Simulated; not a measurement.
# Two states of SrCoO₃

```
Co O Sr
1.0
     3.76402    0.00000    0.00000
     0.00000    3.76402    0.00000
     0.00000    0.00000    3.76402
Co O Sr
1 3 1
Direct
  0.00000 0.00000 0.00000
  0.50000 0.00000 0.00000
  0.00000 0.50000 0.00000
  0.00000 0.00000 0.50000
  0.50000 0.50000 0.50000
```

Single point with PBE, with U_eff = 6.9 eV on Co d (all-electron-ortho-atomic projectors). Cutoff 420 eV, PAW datasets, 6×6×6 Γ-centred k mesh, gaussian filling (width 0.0154 eV).

State A: Co1 up (collinear spin). State B: Co1 up, O2 down, O3 down, O4 down (collinear spin).

Task: Which state is lower, and how do they differ?

Result: State B is lower by 221.4 meV an atom at zero smearing.

| state | free energy (meV/atom) | largest moment in a small sphere (μB) | net moment (μB/cell) | gap on mesh (eV) | pressure (GPa) | largest force (eV/Å) |
| --- | --- | --- | --- | --- | --- | --- |
| A | 221.4 | 2.75 | 3.75 | metal | 25.2 | 0.00 |
| B | 0.0 | 1.92 | 1.00 | metal | 19.6 | 0.00 |

Origin: a known structure type with other elements, at an estimated volume, so it need not be a known compound. Caveats: another magnetic order, which this cell may not hold, can open a gap; atoms or cell far from equilibrium.

Of two timed runs behind this (inputs of 5 atoms), the shorter needed 31 s of wall time and the longer 78 s, on one thread (processor not recorded). The program was a development build.
